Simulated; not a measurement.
A relaxation of cell and atoms of SnS built on the rocksalt prototype with a PAW code, at the level r2SCAN. The starting cell comes from a relaxation with PBE.

Input (YAML):
```yaml
crystal:
  lattice:
    - [0.0, 2.9215389164, 2.9215389164]
    - [2.9215389164, 0.0, 2.9215389164]
    - [2.9215389164, 2.9215389164, 0.0]
  atoms:
    - { symbol: Sn, position: [0.0, 0.0, 0.0] }
    - { symbol: S, position: [0.5, 0.5, 0.5] }
kpoints:
  mp_grid: { grid: [8, 8, 8] }
hamiltonian:
  xc: r2scan
scf:
  occupations: { method: fermi_dirac, width: 0.02 }
relax:
  f_tol: 0.005
  cell: {}
output:
  write_density: true
  write_potential: true
  elf: true
  volumetric_format: npy
```

Command: `dft run input.yaml --threads 2 --pin off --max-ram 2211MiB --backend cpu --events-out ev --progress --plain --runs-dir out`. Wall time 6.6 s on 2 threads of Arm Neoverse V2, with other jobs on the host; peak host memory 0.45 GiB.

What the program printed (shortened):
```
Functional definition: r2SCAN
Crystal: 2 atoms, lattice volume = 49.873 Å³
Basis set: ecut = 500 eV, 1243 PW (Γ)
Bands: 14, of which v1, the nominal top of the filled ones, is band 10 counted from 1 (9 counted from 0)
Symmetry: 48 space group operations
Space group: Fm-3m (ITA 225)
k-points: 29 of 512
preconditioner: auto → none  [insulator: Δε(μ)=0.459 eV  σ=0.020 eV  ℏωp=23.5 eV]
SCF 1 converged in 7 iterations: F = -6945.239485 eV  dr2 = 1.38e-8
relax step 1: F+E_penalty+E_count = -6945.23948527 eV  P = -1.064 GPa  Ω = 49.873 Å³
SCF 2 converged in 7 iterations: F = -6945.241823 eV  dr2 = 1.09e-7
relax step 2: F+E_penalty+E_count = -6945.24182269 eV  P = +0.605 GPa  Ω = 48.453 Å³
SCF 3 converged in 6 iterations: F = -6945.242697 eV  dr2 = 1.76e-7
relax step 3: F+E_penalty+E_count = -6945.24269687 eV  P = -0.017 GPa  Ω = 48.958 Å³
SCF 4 converged in 5 iterations: F = -6945.242618 eV  dr2 = 1.12e-11
relax step 4: F+E_penalty+E_count = -6945.24261764 eV  P = -0.018 GPa  Ω = 48.958 Å³  (SCF on a basis re-selected at this cell)
SCF converged after 5 iterations
Free energy (F): -6945.242618 eV
Fermi energy:    9.037113 eV
--- Stress (GPa, compression-positive) ---
       -0.018446       0.000000       0.000000
        0.000000      -0.018446       0.000000
        0.000000       0.000000      -0.018446
  P = ⅓ Tr σ = -0.0184 GPa (-0.184 kbar)
--- Relaxed structure (3 steps of the walk, 3 accepted, 1 SCFs on fresh bases) ---
  F+E_penalty+E_count = -6945.24261764 eV
  cell:  # Å, volume = 48.9581 Å³
    - [0.000000, 2.903565, 2.903565]
    - [2.903565, 0.000000, 2.903565]
    - [2.903565, 2.903565, 0.000000]
  atoms:
    - { symbol: Sn, position: [0.000000, 0.000000, 0.000000] }
    - { symbol: S, position: [0.500000, 0.500000, 0.500000] }
```

Planar averages along the third cell vector, from rho_z.tsv and v_z.tsv (valence density with its augmentation; electrostatic potential energy of an electron, of which only differences have a meaning):
```
z (Å)  ρ (e/Å³)  v_es (eV)
 0.00     0.903       7.78
 0.14     0.862       7.62
 0.41     0.610       6.66
 0.55     0.473       6.18
 0.68     0.365       5.93
 0.82     0.295       5.97
 1.10     0.249       6.44
 1.23     0.256       6.37
 1.37     0.269       5.97
 1.51     0.281       5.44
 1.78     0.288       4.78
 1.92     0.286       4.67
 2.05     0.284       4.64
 2.19     0.286       4.67
 2.46     0.288       5.02
 2.60     0.281       5.44
 2.74     0.269       5.97
 2.87     0.256       6.37
 3.15     0.259       6.23
 3.29     0.295       5.97
 3.42     0.365       5.93
 3.56     0.473       6.18
 3.83     0.752       7.20
 3.97     0.862       7.62
```

In 3 steps the volume changed by -1.8 %; between the first SCF and the last, each on a basis chosen for its cell, the energy fell by 1.6 meV an atom. At the end: it is cubic, Fm-3m (No. 225); conventional cell a = 5.807 Å, 24.48 Å³ an atom. Sn has 6 S at 2.90 Å; S has 6 Sn at 2.90 Å.

Simulation only: spin-unpolarised, and no claim that this is the phase found in nature.
